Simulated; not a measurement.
Input

```yaml
crystal:
  lattice:
    - [0.0, 3.1785330517, 3.1785330517]
    - [3.1785330517, 0.0, 3.1785330517]
    - [3.1785330517, 3.1785330517, 0.0]
  atoms:
    - { symbol: Sc, position: [0.125, 0.125, 0.125] }
    - { symbol: Sc, position: [0.875, 0.875, 0.875] }
hamiltonian:
  xc: r2scan
  pseudopotentials:
    kind: paw
    paw:
      Sc: "pseudopotentials/Sc.paw"
basis:
  ecutwfc: 500
  fft_grid_basis: typed
kpoints:
  mp_grid: { grid: [14, 14, 14], shift: [0, 0, 0] }
magnetization:
  spin_polarized: false
scf:
  occupations: { method: fermi_dirac, width: 0.1 }
```

Output

```
Engine: dft, x86_64-unknown-linux-gnu
Pseudopotentials: kind: paw
Pseudopotential: Sc, paw, valence charge 11, recommended cutoff 500 eV (meta_gga) 
Functional definition: r2SCAN
  parameter k0 = 0.174
  parameter k1 = 0.065
  parameter a1 = 4.9479
  exchange = r2scan_x(k0 = k0, k1 = k1, a1 = a1)
  correlation = r2scan_c
Crystal: 2 atoms, lattice volume = 64.226 Å³
Basis set: ecut = 500 eV, 1639 PW (Γ), exchange–correlation on 144×144×144 points (64 copies of the dense FFT grid, shifted against one another)
Bands: 15, of which v1, the nominal top of the filled ones, is band 11 counted from 1 (10 counted from 0)
Symmetry: 48 space group operations
Space group: Fd-3m (ITA 227), of the structure as read, at distance tolerance 4.0e-5 Å
k-points: 104 of 2744
Non-local potential: Sc, projectors of the file, l = 0: 3, l = 1: 2, l = 2: 3, l = 3: 1
PAW form: soft (Blöchl's): semilocal exchange-correlation on the pseudo side does not see the compensation charge
PAW frozen core: Sc, regenerated for the run's functional (the file was generated under x = pbe(κ = 0.804, μ = 0.2195149727645171), c = pbe(β = 0.06672455060314922))
PAW one-centre angular grid: Sc, 590 points (default); XC on 160 Gauss nodes
Initial density: superposition of atomic densities (neutral atoms: chi_scale 0, normalization atom), corrected by the library's trained network
Initial wavefunctions: pseudopotential atomic-orbital guess
Functional: x = r2scan, c = r2scan; τ floored in thin density (d = 2e-4 eV/Å³)
SCF iter   1: F=—  HF=-4276.801561 eV  |F-HF|=—  |Δ(HF+E_count)|=         —  Δρ=1.21e-2  dr2=1.28e-1  dr2_τ=9.25e-3  ethr=1.77e-3  ⟨swp⟩=4.0  Hψ=14536  notcnv=0
automatic band count: the SCF goes on with 19 bands, as 15 were too few: the levels above may hold too much charge
SCF iter   2: F=—  HF=-4276.866747 eV  |F-HF|=—  |Δ(HF+E_count)|=   6.52e-2  Δρ=6.13e-3  dr2=3.36e-2  dr2_τ=9.73e-4  ethr=5.83e-4  ⟨swp⟩=2.7  Hψ=3862  notcnv=0
SCF iter   3: F=—  HF=-4276.875263 eV  |F-HF|=—  |Δ(HF+E_count)|=   8.52e-3  Δρ=2.76e-3  dr2=7.45e-3  dr2_τ=2.26e-4  ethr=1.53e-4  ⟨swp⟩=2.0  Hψ=2334  notcnv=0
SCF iter   4: F=—  HF=-4276.878475 eV  |F-HF|=—  |Δ(HF+E_count)|=   3.21e-3  Δρ=5.36e-4  dr2=3.05e-4  dr2_τ=2.84e-6  ethr=3.38e-5  ⟨swp⟩=2.0  Hψ=2325  notcnv=0
SCF iter   5: F=—  HF=-4276.879047 eV  |F-HF|=—  |Δ(HF+E_count)|=   5.73e-4  Δρ=2.73e-4  dr2=4.30e-5  dr2_τ=1.15e-6  ethr=1.39e-6  ⟨swp⟩=3.0  Hψ=3744  notcnv=0
SCF iter   6: F=—  HF=-4276.879191 eV  |F-HF|=—  |Δ(HF+E_count)|=   1.43e-4  Δρ=7.06e-5  dr2=2.61e-6  dr2_τ=1.25e-7  ethr=1.95e-7  ⟨swp⟩=3.1  Hψ=3622  notcnv=0
SCF iter   7: F=—  HF=-4276.879202 eV  |F-HF|=—  |Δ(HF+E_count)|=   1.12e-5  Δρ=1.50e-5  dr2=1.07e-7  dr2_τ=2.00e-9  ethr=1.19e-8  ⟨swp⟩=2.5  Hψ=3280  notcnv=0
SCF iter   8: F=-4276.879203 eV  HF=-4276.879203 eV  |F-HF|=1.93e-8  |Δ(HF+E_count)|=   6.82e-7  Δρ=4.19e-6  dr2=7.42e-9  dr2_τ=3.87e-10  ethr=4.55e-10  ⟨swp⟩=3.0  Hψ=3812  notcnv=0
SCF 1 converged in 8 iterations: F = -4276.879203 eV  dr2 = 7.42e-9
SCF converged after 8 iterations
Free energy (F): -4276.879203 eV
Harris-Foulkes:  -4276.879203 eV  (|F-HF|=1.93e-8)
Internal energy: -4276.740190 eV  (E = F + TS)
E sigma→0 (E₀):  -4276.809696 eV
Entropy (-TS):   -0.139013 eV (-69.506 meV/atom)
Fermi energy:    6.442207 eV
--- Per-component energies (eV) ---
  E_band       = -429.322830
  E_kinetic    = 520.950983
  E_local      = -2115.511373  (includes V_loc(G=0)·N_el)
  E_nonlocal   = 172.142928
  E_hartree    = 750.769481
  E_xc         = -197.317195
  E_vxc        = -279.849951  (∫ρ·V_xc dr)
  E_paw        = -1930.873904  (= ΣΔE_a)
  E_vpaw       = -247.756198  (= ΣTr[D̂ρ^β])
  E_aug_tail   = 0.000010  (compensation charges beyond the density's cutoff)
  E_vtau       = 19.160520  (kinetic-family band-sum trace: ∫τ·v_τ [+ j·A + Jᵃ·Aᵃ] dr)
  E_ewald      = -1476.424137
  E_core_change = -0.476984  (= ΣΔE_core)
  E_smearing   = -0.139013  (= −TS)
  E_closure    = 0.000000  (closes the sum)
  Σ components = -4276.879203   (vs F -4276.879203, Δ=0.00e0)
```

Command:

```sh
dft run input.yaml --threads 1 --pin off --max-ram 3584MiB --backend cpu --events-out ev --progress --plain --runs-dir out
```

On 1 thread of Intel(R) Xeon(R) Platinum 8259CL CPU @ 2.50GHz (Skylake/Cascade Lake) (shared host) this took about 18 s of wall time and 17 s of CPU time.
